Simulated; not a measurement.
The calculation used DFT PBE, scalar-relativistic, plane waves, PAW. Settings: cutoff 420 eV, Γ-centred meshes spaced at most about 0.3 Å⁻¹ (2π included), Gaussian smearing. No spin polarisation in the final relaxations.

Temperature and zero-point effects are left out. All come from trial cells, and lower structures may exist.

Question: Order these relaxed structures of Al3BAs4 by energy, lowest first, with the energy over the lowest of them.
1.

```cif
data_structure
_symmetry_space_group_name_H-M 'P-4m2'
_symmetry_Int_Tables_number 115
_cell_length_a 3.8612
_cell_length_b 3.8612
_cell_length_c 11.2552
_cell_angle_alpha 90.000
_cell_angle_beta 90.000
_cell_angle_gamma 90.000
_cell_volume 167.81
loop_
_atom_site_label
_atom_site_type_symbol
_atom_site_symmetry_multiplicity
_atom_site_Wyckoff_symbol
_atom_site_fract_x
_atom_site_fract_y
_atom_site_fract_z
_atom_site_occupancy
Al1 Al 2 e 0.00000 0.00000 0.73500 1
Al2 Al 1 b 0.50000 0.50000 0.00000 1
B1 B 1 c 0.50000 0.50000 0.50000 1
As1 As 2 g 0.50000 0.00000 0.86738 1
As2 As 2 g 0.50000 0.00000 0.39931 1
```

2.

```cif
data_structure
_symmetry_space_group_name_H-M 'P-43m'
_symmetry_Int_Tables_number 215
_cell_length_a 5.5094
_cell_length_b 5.5094
_cell_length_c 5.5094
_cell_angle_alpha 90.000
_cell_angle_beta 90.000
_cell_angle_gamma 90.000
_cell_volume 167.23
loop_
_atom_site_label
_atom_site_type_symbol
_atom_site_symmetry_multiplicity
_atom_site_Wyckoff_symbol
_atom_site_fract_x
_atom_site_fract_y
_atom_site_fract_z
_atom_site_occupancy
Al1 Al 3 c 0.50000 0.00000 0.50000 1
B1 B 1 a 0.00000 0.00000 0.00000 1
As1 As 4 e 0.22774 0.77226 0.77226 1
```

3.

```cif
data_structure
_symmetry_space_group_name_H-M 'P3m1'
_symmetry_Int_Tables_number 156
_cell_length_a 3.8819
_cell_length_b 3.8819
_cell_length_c 12.9625
_cell_angle_alpha 90.000
_cell_angle_beta 90.000
_cell_angle_gamma 120.000
_cell_volume 169.16
loop_
_atom_site_label
_atom_site_type_symbol
_atom_site_symmetry_multiplicity
_atom_site_Wyckoff_symbol
_atom_site_fract_x
_atom_site_fract_y
_atom_site_fract_z
_atom_site_occupancy
Al1 Al 1 c 0.66667 0.33333 0.01173 1
Al2 Al 1 c 0.66667 0.33333 0.48968 1
Al3 Al 1 a 0.00000 0.00000 0.75063 1
B1 B 1 a 0.00000 0.00000 0.25599 1
As1 As 1 c 0.66667 0.33333 0.20463 1
As2 As 1 c 0.66667 0.33333 0.67991 1
As3 As 1 a 0.00000 0.00000 0.41840 1
As4 As 1 a 0.00000 0.00000 0.94103 1
```

Answer: 2 (0 meV/atom), 1 (16 meV/atom), 3 (40 meV/atom). Forms: 2 Al and B ordered on zinc blende sites, P-43m; 1 Al and B ordered on zinc blende sites, P-4m2; 3 Al and B ordered on wurtzite sites, P3m1. Counting As atoms around Al and B (those within 1.25 times the shortest such distance or 1.15 times the sum of covalent radii; a plus sign parts nearer from farther groups): cell 2 has Al 4, B 4; cell 1 has Al 4, B 4; cell 3 has Al 4, B 1+3.

With atoms moved at random, P-4m2 came back. Other cells relaxed within their symmetry can be saddle points. Some types were kept out of the candidates beforehand, so the set may lack a known form.

Timing: 3 of the runs behind this (PBE cell relaxation; inputs of 8 atoms) took 59 s to 3.8 min of wall time each, on one thread of Arm Neoverse V2. Launch command: `dft run input.yaml --threads 1 --pin off --max-ram 2560MiB --backend cpu --events-out ev --progress --plain --runs-dir out`. The hosts were shared with other jobs. The program was a development build.
